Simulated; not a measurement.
Theory: DFT PBE, scalar-relativistic, plane waves, PAW. Cutoff 420 eV, Γ-centred meshes of about 0.25 Å⁻¹ or finer for metals and 0.3 Å⁻¹ for insulators (2π included), Gaussian smearing. No spin polarisation.

Temperature and zero-point effects are left out.

Two forms of Zn₂SbO₄ were relaxed alike.

A.

```xyz
14
Lattice="0.0000 4.4267 4.4267 4.4267 0.0000 4.4267 4.4267 4.4267 0.0000" Properties=species:S:1:pos:R:3 pbc="T T T"
Zn    3.3200    3.3200    1.1067
Zn    1.1067    1.1067    1.1067
Zn    1.1067    3.3200    3.3200
Zn    3.3200    1.1067    3.3200
Sb    4.4267    4.4267    4.4267
Sb    6.6400    6.6400    6.6400
O     5.6072    3.2462    5.6072
O     3.2462    5.6072    5.6072
O     5.6072    5.6072    3.2462
O     3.2462    3.2462    3.2462
O     7.8206    5.4595    5.4595
O     5.4595    7.8206    5.4595
O     5.4595    5.4595    7.8206
O     7.8206    7.8206    7.8206
```

B.

```xyz
14
Lattice="5.2579 0.0000 0.0000 0.0000 9.8601 0.0000 0.0000 0.0000 3.4062" Properties=species:S:1:pos:R:3 pbc="T T T"
Zn    5.1538    6.6506    1.7031
Zn    0.1041    3.2095    1.7031
Zn    2.7331    1.7206    1.7031
Zn    2.5248    8.1395    1.7031
Sb    2.6290    4.9300    0.0000
Sb    0.0000    0.0000    0.0000
O     0.9705    3.6691    0.0000
O     4.2874    6.1910    0.0000
O     1.8569    6.0933    1.7031
O     3.4010    3.7668    1.7031
O     1.6584    8.5991    0.0000
O     3.5995    1.2609    0.0000
O     4.4859    8.6968    1.7031
O     0.7720    1.1633    1.7031
```

Question: Which form is favoured at zero pressure, and by what margin per atom?

Answer: B is lower, by 32 meV/atom. A has the spinel type, space group Fd-3m (No. 227), 12.4 Å³/atom and no gap on its mesh; B has space group Pbam (No. 55), 12.6 Å³/atom and no gap. Counting O atoms around Sb and Zn (those within 1.25 times the shortest such distance or 1.15 times the sum of covalent radii, 1.27 where that leaves under three), A has Zn 6, Sb 4 and B has Zn 4, Sb 6. In A, around Zn lie 6 O at 2.14 Å; Sb is surrounded by 4 O at 2.04 Å; O has 1 Sb at 2.04 Å and 3 Zn at 2.14 Å. In B, Zn is surrounded by 4 O at 1.97–2.15 Å; Sb has 6 O at 2.08–2.20 Å; O on its first site has 2 Zn at 1.97 Å and 1 Sb at 2.08 Å; 1 more site not described. Both come from trial cells of a structure search.

Spin–orbit coupling, which can matter for Sb, is left out. With atoms moved at random, B came back. A had no clear such test and can be a saddle point.

Of two of the runs behind this (PBE cell relaxation; inputs of 14 atoms), the shorter took 88 s of wall time and the longer 9.4 min, on one thread of Intel Xeon Platinum 8488C (Sapphire Rapids). Launch command: `dft run input.yaml --threads 1 --pin off --max-ram 2560MiB --backend cpu --events-out ev --progress --plain --runs-dir out`. The hosts were shared, and the program was a development build.
